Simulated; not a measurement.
Crystal: TlS.

```
Tl S
1.0
     0.00000    3.01186    3.01186
     3.01186    0.00000    3.01186
     3.01186    3.01186    0.00000
Tl S
1 1
Direct
  0.00000 0.00000 0.00000
  0.50000 0.50000 0.50000
```

The cell was built by a generator and needn't be a form met in nature.

- Program: an electronic-structure code
- Task: single point
- Functional: PBE
- Potentials or basis: all-electron LAPW, scalar-relativistic
- Cutoff: 173 eV (chosen from the basis error)
- Basis error allowed: 0.001 eV/atom
- k mesh: 8 × 8 × 8
- Occupations: fermi-dirac, width 0.05 eV
- Spin: no spin polarisation

On this cell: pressure -3.1 GPa; largest force zero by symmetry; band gap on the k mesh none (metal or under the smearing width).

The same run follows on a disturbed copy (atoms moved at random, drawn with an rms of 0.05 Å):

```xyz
2
Lattice="0.0000 3.0119 3.0119 3.0119 0.0000 3.0119 3.0119 3.0119 0.0000" Properties=species:S:1:pos:R:3 pbc="T T T"
Tl   -0.0106   -0.0075    0.0102
S     3.0423    3.0272    3.0049
```

**Question.** What changes?

**Answer.** The energy (extrapolated to zero smearing) moves by +0.3 meV/atom; pressure -3.0 GPa; largest force 0.025 eV/Å; band gap on the k mesh none (metal or under the smearing width).

Forces on the atoms (eV/Å):
```
Tl   0.021  0.011 -0.009
S   -0.021 -0.011  0.009
```

Time and hardware: of two timed runs behind this (PBE single point; inputs of 2 atoms), the shorter took 4 s of wall time and the longer 46 s, on one thread of Intel Xeon 6975P-C (Granite Rapids). Launch command: `dft run input.yaml --threads 1 --pin off --max-ram 3072MiB --backend cpu --events-out ev --progress --plain --runs-dir out`. The hosts were shared with other jobs. The program was a development build.
